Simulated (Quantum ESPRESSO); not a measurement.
# ScPtCl5 (P4/mmm) in Quantum ESPRESSO: band structure with RPBE

Aim: the band structure of ScPtCl5 with RPBE.

All numbers are computed with Quantum ESPRESSO 7.5; they aren't measurements. Logs are shortened: lines on timing, memory, paths and dates and some standing lists are left out, and cuts for length are marked.

### 1 The crystal as given

The structure is tetragonal, space group P4/mmm (No. 123). The conventional cell has a = 4.678 Å, b = 4.678 Å, c = 7.586 Å, α = 90.00°, β = 90.00°, γ = 90.00°. Sc (site symmetry 4/mmm) is surrounded by 12 Cl at 3.31 to 3.33 Å and 2 Pt at 3.79 Å. Around Pt (site symmetry 4/mmm) lie 8 Cl at 2.74 Å. Cl (site symmetry 2mm) is surrounded by 2 Pt at 2.74 Å and 1 Cl at 2.85 Å. Cl (site symmetry 4/mmm) has 4 Sc at 3.31 Å and 8 Cl at 3.33 Å as nearest neighbours.

The cell was built by a generator and needn't be a form met in nature.

### 2 Band structure, RPBE

Input file pw.in:

```
&CONTROL
  calculation = 'scf'
  prefix = 'pwscf'
  outdir = './tmp'
  pseudo_dir = './pseudo'
  tprnfor = .true.
  tstress = .true.
  disk_io = 'low'
/
&SYSTEM
  ibrav = 0
  nat = 7
  ntyp = 3
  ecutwfc = 45
  ecutrho = 360
  nbnd = 42
  input_dft = 'rpbe'
  occupations = 'smearing'
  smearing = 'fd'
  degauss = 0.00367493
/
&ELECTRONS
  conv_thr = 1.4d-09
  electron_maxstep = 120
  mixing_beta = 0.5
/
ATOMIC_SPECIES
Sc    44.9559 sc_pbesol_v1.uspp.F.UPF
Pt   195.0840 pt_pbesol_v1.4.uspp.F.UPF
Cl    35.4500 cl_pbesol_v1.4.uspp.F.UPF
CELL_PARAMETERS angstrom
   4.6782079100    0.0000000000    0.0000000000
   0.0000000000    4.6782079100    0.0000000000
   0.0000000000    0.0000000000    7.5857532000
ATOMIC_POSITIONS crystal
Sc     0.0000000000    0.0000000000    0.0000000000
Pt     0.0000000000    0.0000000000    0.5000000000
Cl     0.0000000000    0.5000000000    0.3122136000
Cl     0.0000000000    0.5000000000    0.6877864000
Cl     0.5000000000    0.0000000000    0.3122136000
Cl     0.5000000000    0.0000000000    0.6877864000
Cl     0.5000000000    0.5000000000    0.0000000000
K_POINTS automatic
6 6 4 0 0 0
```

Input file bands.in:

```
&CONTROL
  calculation = 'bands'
  prefix = 'pwscf'
  outdir = './tmp'
  pseudo_dir = './pseudo'
  disk_io = 'low'
  verbosity = 'high'
/
&SYSTEM
  ibrav = 0
  nat = 7
  ntyp = 3
  ecutwfc = 45
  ecutrho = 360
  nbnd = 42
  input_dft = 'rpbe'
  occupations = 'smearing'
  smearing = 'fd'
  degauss = 0.00367493
/
&ELECTRONS
  conv_thr = 1d-08
  electron_maxstep = 120
  mixing_beta = 0.5
  diago_full_acc = .true.
/
ATOMIC_SPECIES
Sc    44.9559 sc_pbesol_v1.uspp.F.UPF
Pt   195.0840 pt_pbesol_v1.4.uspp.F.UPF
Cl    35.4500 cl_pbesol_v1.4.uspp.F.UPF
CELL_PARAMETERS angstrom
   4.6782079100    0.0000000000    0.0000000000
   0.0000000000    4.6782079100    0.0000000000
   0.0000000000    0.0000000000    7.5857532000
ATOMIC_POSITIONS crystal
Sc     0.0000000000    0.0000000000    0.0000000000
Pt     0.0000000000    0.0000000000    0.5000000000
Cl     0.0000000000    0.5000000000    0.3122136000
Cl     0.0000000000    0.5000000000    0.6877864000
Cl     0.5000000000    0.0000000000    0.3122136000
Cl     0.5000000000    0.0000000000    0.6877864000
Cl     0.5000000000    0.5000000000    0.0000000000
K_POINTS crystal
60
 0.0000000000  0.0000000000  0.0000000000 1
 0.0000000000  0.0833333333  0.0000000000 1
 0.0000000000  0.1666666667  0.0000000000 1
 0.0000000000  0.2500000000  0.0000000000 1
 0.0000000000  0.3333333333  0.0000000000 1
 0.0000000000  0.4166666667  0.0000000000 1
 0.0000000000  0.5000000000  0.0000000000 1
 0.0833333333  0.5000000000  0.0000000000 1
 0.1666666667  0.5000000000  0.0000000000 1
 0.2500000000  0.5000000000  0.0000000000 1
 0.3333333333  0.5000000000  0.0000000000 1
 0.4166666667  0.5000000000  0.0000000000 1
 0.5000000000  0.5000000000  0.0000000000 1
 0.4444444444  0.4444444444  0.0000000000 1
 0.3888888889  0.3888888889  0.0000000000 1
 0.3333333333  0.3333333333  0.0000000000 1
 0.2777777778  0.2777777778  0.0000000000 1
 0.2222222222  0.2222222222  0.0000000000 1
 0.1666666667  0.1666666667  0.0000000000 1
 0.1111111111  0.1111111111  0.0000000000 1
 0.0555555556  0.0555555556  0.0000000000 1
 0.0000000000  0.0000000000  0.0000000000 1
 0.0000000000  0.0000000000  0.1250000000 1
 0.0000000000  0.0000000000  0.2500000000 1
 0.0000000000  0.0000000000  0.3750000000 1
 0.0000000000  0.0000000000  0.5000000000 1
 0.0000000000  0.0714285714  0.5000000000 1
 0.0000000000  0.1428571429  0.5000000000 1
 0.0000000000  0.2142857143  0.5000000000 1
 0.0000000000  0.2857142857  0.5000000000 1
 0.0000000000  0.3571428571  0.5000000000 1
 0.0000000000  0.4285714286  0.5000000000 1
 0.0000000000  0.5000000000  0.5000000000 1
 0.0714285714  0.5000000000  0.5000000000 1
 0.1428571429  0.5000000000  0.5000000000 1
 0.2142857143  0.5000000000  0.5000000000 1
 0.2857142857  0.5000000000  0.5000000000 1
 0.3571428571  0.5000000000  0.5000000000 1
 0.4285714286  0.5000000000  0.5000000000 1
 0.5000000000  0.5000000000  0.5000000000 1
 0.4500000000  0.4500000000  0.5000000000 1
 0.4000000000  0.4000000000  0.5000000000 1
 0.3500000000  0.3500000000  0.5000000000 1
 0.3000000000  0.3000000000  0.5000000000 1
 0.2500000000  0.2500000000  0.5000000000 1
 0.2000000000  0.2000000000  0.5000000000 1
 0.1500000000  0.1500000000  0.5000000000 1
 0.1000000000  0.1000000000  0.5000000000 1
 0.0500000000  0.0500000000  0.5000000000 1
 0.0000000000  0.0000000000  0.5000000000 1
 0.0000000000  0.5000000000  0.0000000000 1
 0.0000000000  0.5000000000  0.1250000000 1
 0.0000000000  0.5000000000  0.2500000000 1
 0.0000000000  0.5000000000  0.3750000000 1
 0.0000000000  0.5000000000  0.5000000000 1
 0.5000000000  0.5000000000  0.0000000000 1
 0.5000000000  0.5000000000  0.1250000000 1
 0.5000000000  0.5000000000  0.2500000000 1
 0.5000000000  0.5000000000  0.3750000000 1
 0.5000000000  0.5000000000  0.5000000000 1
```

Potentials or basis: GBRV 1.5 PBEsol.

Command:

```console
$ OMP_NUM_THREADS=1 pw.x -in pw.in > pw.out
$ OMP_NUM_THREADS=1 pw.x -in bands.in > bands.out
```

pw.out:

```text
This program is part of the open-source Quantum ESPRESSO suite
     for quantum simulation of materials; please cite
         "P. Giannozzi et al., J. Phys.:Condens. Matter 21 395502 (2009);
         "P. Giannozzi et al., J. Phys.:Condens. Matter 29 465901 (2017);
         "P. Giannozzi et al., J. Chem. Phys. 152 154105 (2020);
     in publications or presentations arising from this work. More details at

     IMPORTANT: XC functional enforced from input :
     Exchange-correlation= RPBE
                           (   1   4  44   4   0   0   0)
     Any further DFT definition will be discarded
     Please, verify this is what you really want

     Message from routine setup:
     using ibrav=0 with symmetry is DISCOURAGED, use correct ibrav instead

     G-vector sticks info
     --------------------
     sticks:   dense  smooth     PW     G-vecs:    dense   smooth      PW
     Sum        2241    1117    333               129247    45681    7245

     Using Slab Decomposition

     bravais-lattice index     =            0
     lattice parameter (alat)  =       8.8405  a.u.
     unit-cell volume          =    1120.3516 (a.u.)^3
     number of atoms/cell      =            7
     number of atomic types    =            3
     number of electrons       =        62.00
     number of Kohn-Sham states=           42
     kinetic-energy cutoff     =      45.0000  Ry
     charge density cutoff     =     360.0000  Ry
     scf convergence threshold =      1.4E-09
     mixing beta               =       0.5000
     number of iterations used =            8  plain     mixing
     Exchange-correlation= RPBE
                           (   1   4  44   4   0   0   0)

     celldm(1)=   8.840532  celldm(2)=   0.000000  celldm(3)=   0.000000
     celldm(4)=   0.000000  celldm(5)=   0.000000  celldm(6)=   0.000000

     crystal axes: (cart. coord. in units of alat)
               a(1) = (   1.000000   0.000000   0.000000 )
               a(2) = (   0.000000   1.000000   0.000000 )
               a(3) = (   0.000000   0.000000   1.621508 )

     reciprocal axes: (cart. coord. in units 2 pi/alat)
               b(1) = (  1.000000  0.000000  0.000000 )
               b(2) = (  0.000000  1.000000  0.000000 )
               b(3) = (  0.000000  0.000000  0.616710 )

     PseudoPot. # 1 for Sc read from file:
     sc_pbesol_v1.uspp.F.UPF
     Pseudo is Ultrasoft + core correction, Zval = 11.0
     Generated by new atomic code, or converted to UPF format
     Using radial grid of  849 points,  6 beta functions with:
                l(1) =   0
                l(2) =   0
                l(3) =   1
                l(4) =   1
                l(5) =   2
                l(6) =   2
     Q(r) pseudized with  6 coefficients,  rinner =    1.200   1.200   1.200
                                                       1.200   1.200

     PseudoPot. # 2 for Pt read from file:
     pt_pbesol_v1.4.uspp.F.UPF
     Pseudo is Ultrasoft + core correction, Zval = 16.0
     Generated by new atomic code, or converted to UPF format
     Using radial grid of  985 points,  6 beta functions with:
[... 73 lines left out ...]

     Dense  grid:   129247 G-vectors     FFT dimensions: (  54,  54,  90)

     Smooth grid:    45681 G-vectors     FFT dimensions: (  40,  40,  64)

     Check: negative core charge=   -0.000001

     Initial potential from superposition of free atoms

     starting charge      61.4977, renormalised to      62.0000

     negative rho (up, down):  2.635E-01 0.000E+00
     Starting wfcs are   45 randomized atomic wfcs

     Self-consistent Calculation

     iteration #  1     ecut=    45.00 Ry     beta= 0.50
     Davidson diagonalization with overlap
     ethr =  1.00E-02,  avg # of iterations =  4.1

     negative rho (up, down):  2.577E-01 0.000E+00
[... 148 lines left out ...]
     iteration # 18     ecut=    45.00 Ry     beta= 0.50
     Davidson diagonalization with overlap
     ethr =  8.06E-11,  avg # of iterations =  1.0

     negative rho (up, down):  2.552E-01 0.000E+00

     End of self-consistent calculation

          k = 0.0000 0.0000 0.0000 (  5699 PWs)   bands (ev):

   -46.7286 -46.5869 -46.5869 -46.4932 -25.0517 -25.0517 -25.0018  -9.7336
    -8.9393  -8.7806  -8.1357  -8.1247   0.6098   0.9314   0.9314   1.2964
     1.4680   1.4680   2.9726   3.2581   3.2581   3.5431   3.6680   4.1851
     4.1851   4.2666   4.2666   4.5094   4.9838   4.9877   5.4055   5.4055
     5.9621   5.9735   6.1654   6.5930   6.6165   6.6165   9.5883   9.7285
    12.3640  12.3640
[... 228 lines left out ...]
   -46.7286 -46.5871 -46.5870 -46.4931 -25.0539 -25.0532 -25.0014  -9.1384
    -9.1117  -8.6309  -8.5829  -8.1170  -0.2636   0.8937   1.3830   1.3879
     1.7015   2.0586   2.1817   2.1871   2.8471   3.0244   3.4494   3.5858
     3.8185   4.4329   4.5334   4.9667   5.0621   5.2120   5.2945   5.5472
     6.2156   6.2258   6.2423   6.3059   6.3757   8.7963   9.1483  12.1546
    12.5993  12.9254

          k =-0.5000-0.5000 0.0000 (  5748 PWs)   bands (ev):

   -46.7286 -46.5871 -46.5871 -46.4931 -25.0538 -25.0538 -25.0013  -9.1130
    -9.1130  -8.5761  -8.5761  -8.1599  -0.5933   1.0546   1.2529   1.2529
     1.4597   1.8214   2.0626   2.9494   2.9494   3.4179   3.6145   3.6145
     4.1217   4.4840   4.6475   4.6475   4.7214   4.7879   5.0933   5.7222
     6.0790   6.1915   6.4809   6.5678   6.5678   7.5055  10.6028  12.2901
    12.3075  12.3075

          k =-0.5000-0.5000 0.1542 (  5704 PWs)   bands (ev):

   -46.7286 -46.5871 -46.5871 -46.4931 -25.0538 -25.0538 -25.0013  -9.1094
    -9.1094  -8.5810  -8.5810  -8.1598  -0.5495   0.9649   1.3119   1.4174
     1.4174   1.8253   2.3478   2.6075   2.6075   3.4422   3.5618   3.5618
     4.0869   4.1163   4.7268   5.0011   5.0011   5.0023   5.0868   5.8376
     6.0804   6.1723   6.3950   6.4127   6.4127   7.8311   9.9145  12.6165
    12.6165  12.7207

          k =-0.5000-0.5000-0.3084 (  5680 PWs)   bands (ev):

   -46.7286 -46.5871 -46.5871 -46.4931 -25.0538 -25.0538 -25.0013  -9.1057
    -9.1057  -8.5859  -8.5859  -8.1597  -0.5011   0.8726   1.2147   1.7296
     1.7296   1.8293   2.1471   2.1471   2.6363   3.4649   3.5435   3.5435
     3.8025   4.0541   4.7325   5.0801   5.1089   5.3556   5.3556   6.0117
     6.0818   6.1530   6.1943   6.1943   6.2485   8.4817   9.0238  13.0394
    13.1992  13.1993

     the Fermi energy is     5.4151 ev

!    total energy              =    -472.33897378 Ry
     estimated scf accuracy    <          7.5E-10 Ry
     smearing contrib. (-TS)   =      -0.00440761 Ry
     internal energy E=F+TS    =    -472.33456618 Ry

     The total energy is F=E-TS. E is the sum of the following terms:
     one-electron contribution =    -166.22478799 Ry
     hartree contribution      =     106.56895725 Ry
     xc contribution           =    -117.55751380 Ry
     ewald contribution        =    -295.12122164 Ry

     convergence has been achieved in  18 iterations

     negative rho (up, down):  2.552E-01 0.000E+00

     Forces acting on atoms (cartesian axes, Ry/au):

     atom    1 type  1   force =     0.00000000    0.00000000    0.00000000
     atom    2 type  2   force =     0.00000000    0.00000000    0.00000000
     atom    3 type  3   force =     0.00000000    0.00000000   -0.02564065
     atom    4 type  3   force =     0.00000000    0.00000000    0.02564065
     atom    5 type  3   force =     0.00000000    0.00000000   -0.02564065
     atom    6 type  3   force =     0.00000000    0.00000000    0.02564065
     atom    7 type  3   force =     0.00000000    0.00000000    0.00000000

     Total force =     0.051281     Total SCF correction =     0.000003

     Computing stress (Cartesian axis) and pressure

     negative rho (up, down):  2.552E-01 0.000E+00
          total   stress  (Ry/bohr**3)                   (kbar)     P=      -37.37
  -0.00040189   0.00000000   0.00000000          -59.12        0.00        0.00
   0.00000000  -0.00040189   0.00000000            0.00      -59.12        0.00
   0.00000000   0.00000000   0.00004163            0.00        0.00        6.12

=------------------------------------------------------------------------------=
   JOB DONE.
=------------------------------------------------------------------------------=
```

Wall time 7.4 min (1 thread of Intel Xeon Platinum 8488C (Sapphire Rapids), shared host); peak memory 0.61 GiB.

Results:

```
Free energy            : -6426.4991 eV
Pressure               : -3.7 GPa
Largest force          : 0.659 eV/Å
Band gap on the k mesh : none (metal or under the smearing width)
```

Forces in eV/Å, atoms in the order of the input:
```
Sc   0.000  0.000  0.000
Pt   0.000  0.000  0.000
Cl   0.000  0.000 -0.659
Cl   0.000  0.000  0.659
Cl   0.000  0.000 -0.659
Cl   0.000  0.000  0.659
Cl   0.000  0.000  0.000
```

Levels at the corners of the path, in eV from the Fermi level:
```
point  band 28  band 29  band 30  band 31  band 32  band 33  band 34  band 35
    Γ    -0.91    -0.43    -0.43    -0.01    -0.01     0.55     0.56     0.75
    X    -0.63    -0.55    -0.24    -0.10    -0.06     0.66     1.04     1.15
    M    -0.77    -0.69    -0.63    -0.32     0.31     0.66     0.78     1.07
    Γ    -0.91    -0.43    -0.43    -0.01    -0.01     0.55     0.56     0.75
    Z    -0.84    -0.84    -0.13     0.39     0.40     0.40     0.55     0.72
    R    -0.71    -0.66    -0.47    -0.17     0.32     0.75     0.81     0.84
    A    -0.33    -0.31    -0.06    -0.06     0.60     0.67     0.74     0.78
    Z    -0.84    -0.84    -0.13     0.39     0.40     0.40     0.55     0.72
    X    -0.63    -0.55    -0.24    -0.10    -0.06     0.66     1.04     1.15
    R    -0.71    -0.66    -0.47    -0.17     0.32     0.75     0.81     0.84
    M    -0.77    -0.69    -0.63    -0.32     0.31     0.66     0.78     1.07
    A    -0.33    -0.31    -0.06    -0.06     0.60     0.67     0.74     0.78
```

Caveat: the potentials were made for another functional, which shifts forces and pressure; spin-orbit coupling is left out, which moves the levels of the heavy elements.

### 3 The reference run

An earlier run on the cell as given: functional PBE; potentials or basis SSSP 1.3 efficiency PBE; cutoff 816 eV; density cutoff 5987 eV; k mesh 6 × 6 × 4; occupations fermi-dirac, width 0.05 eV; no spin polarisation.

* Pressure: -5.9 GPa
* Largest force: 0.605 eV/Å
* Band gap on the k mesh: none (metal or under the smearing width)
